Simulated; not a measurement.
Two states of GdZn₅

```
Gd Zn
1.0
     2.70340    4.65267   -0.01179
    -2.84581    4.73488   -0.12936
     0.09206   -0.06381    4.25712
Gd Zn
1 5
Direct
  0.95860 0.01978 0.03061
  0.54149 0.46984 0.48780
  0.50917 0.96546 0.50391
  0.03571 0.47203 0.52646
  0.30648 0.30219 0.97199
  0.65935 0.65533 0.01330
```

The numbers come from plane-wave PAW DFT: r2SCAN, 500 eV, 4×4×4 (shifted by 0.5, 0.5, 0 steps) k points, fermi-dirac occupations (width 0.1 eV). Nothing was relaxed.

State A: Gd1 up (collinear spin). State B: no moments (no spin polarisation).

**Question.** Which state is lower, and how do they differ?

**Answer.** State A is lower by 1308.6 meV an atom at zero smearing; in free energy at this smearing B lies +1301.3 meV an atom from A.

```
state  free energy (meV/atom)  largest moment in a small sphere (μB)  net moment (μB/cell)  gap on mesh (eV)  pressure (GPa)  largest force (eV/Å)
    A                     0.0                                   7.14                  7.41             metal            -4.5                  1.43
    B                  1301.3                                   0.00                  0.00             metal            -2.8                  1.44
```

Origin: a strained cell with displaced atoms, so it need not be a known compound. Caveats: the k mesh is coarse if the cell is a metal; f shells without a U or exact exchange are poorly placed; open f shell without moments.

Cost: of two timed runs behind this (inputs of 6 atoms), the shorter took 1.8 min of wall time and the longer 6 min, on one thread (processor not recorded). The program was a development build.
